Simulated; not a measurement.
Cu Kα1 powder pattern (kinematic, no thermal factors).
| 2θ (°) | relative intensity |
| --- | --- |
| 23.96 | 2 |
| 26.55 | 100 |
| 40.37 | 2 |
| 44.00 | 47 |
| 44.17 | 25 |
| 47.02 | 1 |
| 48.00 | 1 |
| 51.97 | 13 |
| 52.28 | 30 |
| 57.14 | 1 |
| 63.70 | 3 |
| 64.25 | 8 |
| 70.53 | 10 |
| 70.79 | 6 |
| 80.77 | 6 |
| 81.15 | 15 |
| 86.61 | 2 |
| 87.10 | 3 |
| 87.35 | 7 |

The pattern is computed from a structure relaxed with DFT PBE, scalar-relativistic, plane waves, PAW. No spin polarisation. Its elements are Cd, Se, Zn.

Question: Give the structure.

Answer: Zn$_{5}$CdSe$_{6}$.
Space group P-4m2 (No. 115). a = 4.097 Å, b = 4.097 Å, c = 17.517 Å, α = 90.00°, β = 90.00°, γ = 90.00°
| atom | site | symmetry | x | y | z |
| --- | --- | --- | --- | --- | --- |
| Zn | 2e | 2mm. | 0.0000 | 0.0000 | 0.8384 |
| Zn | 1b | -4m2 | 0.5000 | 0.5000 | 0.0000 |
| Zn | 2f | 2mm. | 0.5000 | 0.5000 | 0.3234 |
| Cd | 1d | -4m2 | 0.0000 | 0.0000 | 0.5000 |
| Se | 2g | 2mm. | 0.5000 | 0.0000 | 0.9192 |
| Se | 2g | 2mm. | 0.5000 | 0.0000 | 0.2425 |
| Se | 2g | 2mm. | 0.0000 | 0.5000 | 0.4037 |

A pattern alone doesn't exclude other cells with like lines; this is the one computed.

It was reached by relaxing an invented guess, and it needn't be the stable form of this composition.

Wall times with 12 atoms in the input, where recorded: PBE cell relaxation, 8.8 min; PBE single point, 14 min. They ran on one thread of Arm Neoverse V1. Launch command: `dft run input.yaml --threads 1 --pin off --max-ram 2560MiB --backend cpu --events-out ev --progress --plain --runs-dir out`. Each time covers all that its run computed. The hosts were shared with other jobs. The program was a development build.
